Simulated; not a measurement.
Level of theory: DFT PBE, scalar-relativistic, plane waves, PAW. All cells share a 420 eV cutoff and Γ-centred k meshes spaced at most about 0.3 Å⁻¹ (about 0.25 or finer for metals, 2π included). No spin polarisation.

These are static total energies at zero pressure.

Question: Which of these relaxed structures of Hf2Bi3O2 is the lowest in energy?
A.

```cif
data_structure
_symmetry_space_group_name_H-M 'P4mm'
_symmetry_Int_Tables_number 99
_cell_length_a 4.1996
_cell_length_b 4.1996
_cell_length_c 9.0456
_cell_angle_alpha 90.000
_cell_angle_beta 90.000
_cell_angle_gamma 90.000
_cell_volume 159.53
loop_
_atom_site_label
_atom_site_type_symbol
_atom_site_symmetry_multiplicity
_atom_site_Wyckoff_symbol
_atom_site_fract_x
_atom_site_fract_y
_atom_site_fract_z
_atom_site_occupancy
Hf1 Hf 1 a 0.00000 0.00000 0.72730 1
Hf2 Hf 1 a 0.00000 0.00000 0.09095 1
Bi1 Bi 1 b 0.50000 0.50000 0.82347 1
Bi2 Bi 2 c 0.50000 0.00000 0.45528 1
O1 O 2 c 0.50000 0.00000 0.10093 1
```

B.

```cif
data_structure
_symmetry_space_group_name_H-M 'Cmmm'
_symmetry_Int_Tables_number 65
_cell_length_a 6.8496
_cell_length_b 10.0602
_cell_length_c 6.0643
_cell_angle_alpha 90.000
_cell_angle_beta 90.000
_cell_angle_gamma 90.000
_cell_volume 417.88
loop_
_atom_site_label
_atom_site_type_symbol
_atom_site_symmetry_multiplicity
_atom_site_Wyckoff_symbol
_atom_site_fract_x
_atom_site_fract_y
_atom_site_fract_z
_atom_site_occupancy
Hf1 Hf 4 e 0.25000 0.25000 0.00000 1
Bi1 Bi 4 f 0.25000 0.25000 0.50000 1
Bi2 Bi 2 b 0.50000 0.00000 0.00000 1
O1 O 4 i 0.50000 0.65288 0.00000 1
```

Answer: B. The other, A, lies 111 meV/atom higher. Forms: B Cmmm; A P4mm. Counting Bi or Hf atoms around O (for each partner element, those within 1.25 times its shortest distance or 1.15 times the sum of covalent radii, where it is the nearest in units of that sum or under 1.3): B has O 2; A has O 2. Both come from invented guesses. The lowest form computed isn't among them: it has space group Cmmm (No. 65), 21.7 Å³/atom and lies 55 meV/atom below the best shown.

These runs have no spin–orbit coupling, which can matter for Bi and Hf. In Cmmm, P4mm an odd number of electrons in the primitive cell allows no gap without spin; a larger cell or a magnetic state could open one. A magnetic state wasn't ruled out in cells without spin, among them Cmmm, P4mm. Cells relaxed within their symmetry can be saddle points. Some types were kept out of the candidates beforehand, so the set may lack a known form.
